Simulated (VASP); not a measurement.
# KCl: DFT settings for training a machine-learned force field, 8 variants

KCl, Fm-3m (no. 225), 16 atoms in the cell. PBE, machine-learned force field (training under varied DFT settings); PAW potentials K_pv, Cl (PBE set).

| k mesh | DFT setting moved | Force error on the training data (meV/Å) | Energy error on the training data (meV/atom) | Change of the training forces when computed anew to a tighter threshold (meV/Å) | MD steps with a DFT calculation | MD steps |
|---|---|---|---|---|---|---|
| 2 × 2 × 2 | as recommended | 2.0 | 0.026 | 0.41 | 42 | 2000 |
| 1 × 1 × 1 | Gamma point alone | 2.1 | 0.034 | 0.28 | 54 | 2000 |
| 4 × 4 × 4 | denser mesh | 2.1 | 0.035 | 0.45 | 42 | 2000 |
| 2 × 2 × 2 | wider smearing | 2.1 | 0.033 | 0.36 | 50 | 2000 |
| 2 × 2 × 2 | narrow smearing | 2.0 | 0.025 | 0.36 | 52 | 2000 |
| 2 × 2 × 2 | loose EDIFF | 5.8 | 0.062 | 5.85 | 80 | 2000 |
| 2 × 2 × 2 | no real-space projectors, PREC=Accurate | 1.0 | 0.018 | 0.15 | 55 | 2000 |
| 2 × 2 × 2 | low cutoff | 11.9 | 0.228 | 0.57 | 74 | 2000 |

Limits: Each row's error is against its own DFT data and its own structures: it shows how well they can be learned, not how right they are.

## Input of the first row

INCAR.step1:
```
SYSTEM = KCl
ALGO = Normal
EDIFF = 1E-6
ENCUT = 340
GGA = PE
IBRION = 0
ISIF = 2
ISMEAR = 0
ISYM = 0
KPAR = 4
LANGEVIN_GAMMA = 10 10
LASPH = .True.
LCHARG = .False.
LREAL = Auto
LWAVE = .False.
MDALGO = 3
ML_LMLFF = .True.
ML_MB = 1200
ML_MCONF = 600
ML_MODE = train
NCORE = 2
NELM = 80
NELMIN = 4
NSW = 2000
NWRITE = 0
POTIM = 2
PREC = Normal
RANDOM_SEED = 359735 0 0
SIGMA = 0.05
TEBEG = 150
TEEND = 300
```

INCAR.step2:
```
SYSTEM = KCl
LCHARG = .False.
LWAVE = .False.
ML_LMLFF = .True.
ML_MODE = refit
```

INCAR.step3:
```
SYSTEM = KCl
ALGO = Normal
EDIFF = 1E-7
ENCUT = 340
GGA = PE
IBRION = 11
ISIF = 2
ISMEAR = 0
ISYM = 0
KPAR = 4
LASPH = .True.
LCHARG = .False.
LREAL = Auto
LWAVE = .False.
NCORE = 2
NELM = 80
NELMIN = 4
NSW = 5
PREC = Normal
SIGMA = 0.05
```

KPOINTS.step1:
```
k-points
0
Monkhorst-Pack
  2 2 2
```

KPOINTS.step2:
```
k-points
0
Gamma
  1 1 1
```

POSCAR.fr:
```
  0.996980743521    0.974981950209    0.000962927459
  0.005949087981    0.991749470983    0.495671929326
  0.991227999389    0.494675524014    0.995269735323
  0.004908249023    0.487721229409    0.506362744308
  0.485248651245    0.978341300112    0.006445664246
  0.516483460929    0.984939795036    0.489105886378
  0.509478234805    0.479760351054    0.000111696689
  0.504997933748    0.493097899607    0.506263827105
  0.248174364565    0.253560893831    0.229522080599
  0.271032032544    0.224781360065    0.744625504445
  0.256148784003    0.742674758116    0.235881075657
  0.284168726192    0.736544460224    0.751693763911
  0.751209710324    0.248856931521    0.251619335017
  0.733669377327    0.233564293400    0.753435269647
  0.749228430386    0.741078373924    0.245007842028
  0.769021730608    0.753102373696    0.730288653218

  0.013409265729    0.985606385808    0.994511275294
  0.033633362576    0.953408400215    0.494752146465
  0.028968298143    0.493617248755    0.970062887399
  0.033530679874    0.460743860379    0.466539817722
  0.521930205469    0.980481776544    0.968520175157
  0.522496509048    0.991205547059    0.471168029077
  0.508139696945    0.471165712908    0.994668983694
  0.527301402463    0.475187538870    0.486771161549
  0.291598570988    0.206634513914    0.232229287154
  0.261157939827    0.226399026693    0.747589826815
  0.260038987452    0.704819349701    0.255395889185
  0.303129198692    0.725192328008    0.750691919638
  0.774290946115    0.242837226875    0.245320276820
  0.772305331733    0.230567045162    0.737256508062
  0.761316571674    0.738399734640    0.216095522309
  0.757761020984    0.708483223452    0.747747139489

  0.021776913793    0.965645479183    0.961417460933
  0.994884231221    0.974471322671    0.474601399254
  0.028915224863    0.450060157606    0.991226469826
  0.037518469594    0.502128924658    0.456214224801
  0.505167797872    0.955847400368    0.001216460342
  0.510441185343    0.973044758301    0.474778602372
  0.535874903674    0.467861819931    0.937352316823
  0.522647778953    0.458836127469    0.470460281215
  0.267795973133    0.204568201383    0.218466428840
  0.275199299560    0.223905431515    0.706476330835
  0.279928854400    0.728349270353    0.175777414210
  0.259845060179    0.717590971645    0.701707711143
  0.750630480579    0.204501291793    0.216401063598
  0.789666961129    0.233239574031    0.691152706718
  0.780351582578    0.697680638788    0.223149965717
  0.769552255999    0.730485218075    0.721618959966

  0.025232589025    0.942133731053    0.909123162052
  0.013883944689    0.951724494860    0.455541163874
  0.015933190714    0.446253268925    0.914013893231
  0.010811368525    0.432498004420    0.417905398490
  0.505516543955    0.958077303698    0.928718940350
  0.519574690863    0.904067851038    0.466286624904
  0.507541749835    0.403263861501    0.960165135434
  0.532744424571    0.440349857816    0.388877277542
  0.259700083383    0.174501499223    0.176055779889
  0.265373371120    0.206610754104    0.649441944930
  0.266376630653    0.677737395136    0.155724550750
  0.269311358542    0.664990740792    0.700426683342
  0.792084605907    0.152562397847    0.211031221614
  0.761923494965    0.201806842758    0.669792991191
  0.768394329315    0.701126554761    0.144912234293
  0.739090155144    0.656611734576    0.720942314456
```

POSCAR.step1:
```
KCl
1.0
    0.000000000000      6.292940000000      6.292940000000
    6.292940000000      0.000000000000      6.292940000000
    6.292940000000      6.292940000000      0.000000000000
K Cl
8 8
Direct
   -0.003674542547      0.001306540099     -0.008952550630
    0.003934445714     -0.002888450685      0.506897183373
    0.002462820570      0.504676091647     -0.009945304325
   -0.012372641076      0.500613476069      0.514973353390
    0.513163164125     -0.011228782670      0.002092208617
    0.502313128726     -0.013403900036      0.496888870408
    0.497272986390      0.495925931397     -0.001925875087
    0.494251197213      0.500128873869      0.505147309953
    0.244170582156      0.240164021021      0.263741668465
    0.245722957213      0.252626095298      0.744926112798
    0.256065003320      0.743573775301      0.244132269122
    0.244566391458      0.751656134130      0.745442159346
    0.749813628707      0.252329589557      0.237265141347
    0.764283786410      0.242548514447      0.746874394992
    0.755569236005      0.733926453187      0.247025375125
    0.740571076401      0.740470251294      0.759844932580
```

POSCAR.step2:
```
KCl
1.0
    0.0000000000      6.2929400000      6.2929400000
    6.2929400000      0.0000000000      6.2929400000
    6.2929400000      6.2929400000      0.0000000000
K Cl
8 8
Direct
    0.0000000000      0.0000000000      0.0000000000
    0.0000000000      0.0000000000      0.5000000000
    0.0000000000      0.5000000000      0.0000000000
    0.0000000000      0.5000000000      0.5000000000
    0.5000000000      0.0000000000      0.0000000000
    0.5000000000      0.0000000000      0.5000000000
    0.5000000000      0.5000000000      0.0000000000
    0.5000000000      0.5000000000      0.5000000000
    0.2500000000      0.2500000000      0.2500000000
    0.2500000000      0.2500000000      0.7500000000
    0.2500000000      0.7500000000      0.2500000000
    0.2500000000      0.7500000000      0.7500000000
    0.7500000000      0.2500000000      0.2500000000
    0.7500000000      0.2500000000      0.7500000000
    0.7500000000      0.7500000000      0.2500000000
    0.7500000000      0.7500000000      0.7500000000
```

POSCAR.step3:
```
KCl
1.0
    0.000000000000      6.292940000000      6.292940000000
    6.292940000000      0.000000000000      6.292940000000
    6.292940000000      6.292940000000      0.000000000000
K Cl
8 8
Direct
    0.988672055567      0.008608211729      0.994950379503
    0.002362690724      0.998007108462      0.504225768910
    0.005056634758      0.503897097171      0.987098001069
    0.998010938028      0.486730135051      0.516784501802
    0.509809414897      0.986641918813      0.007992214140
    0.496684284729      0.994326096069      0.499661785652
    0.504588358834      0.489476012845      0.996690112956
    0.498267701312      0.501931043117      0.504518589717
    0.240026411171      0.238638567567      0.267064499694
    0.251586329094      0.250833542085      0.739722386676
    0.255133082284      0.740309180186      0.246736786090
    0.250542090661      0.738139598163      0.747780286377
    0.751383867906      0.252617898930      0.239024380547
    0.766916352926      0.234668132344      0.747560964772
    0.760028414534      0.736772479011      0.236657199581
    0.749057754938      0.742485332358      0.752890261600
```

Commands (each step's output is kept before the next begins):
```
cat potpaw_PBE.64/K_pv/POTCAR potpaw_PBE.64/Cl/POTCAR > POTCAR
# POSCAR: the crystal's sites, moved at random by about 0.06 A along each axis
cp INCAR.step1 INCAR
cp KPOINTS.step1 KPOINTS
cp POSCAR.step1 POSCAR
mpirun -np 8 vasp_std > vasp.out
cp ML_ABN ../ML_AB.mesh
cp ML_ABN ML_AB
cp INCAR.step2 INCAR
cp KPOINTS.step2 KPOINTS
cp POSCAR.step2 POSCAR
mpirun -np 8 vasp_gam > vasp.out
# POSCAR.fr: 4 further structures after the one in POSCAR, taken evenly from ML_AB
cp INCAR.step3 INCAR
cp KPOINTS.step1 KPOINTS
cp POSCAR.step3 POSCAR
mpirun -np 8 vasp_std < POSCAR.fr > vasp.out
```

Changes of the last row against the first:
```
(steps 1 and 3)
- ENCUT = 340
+ ENCUT = 210
```

VASP 6.6.1 took 664 s on 8 cores (AMD EPYC 9R45 (Zen 5)), a shared host.
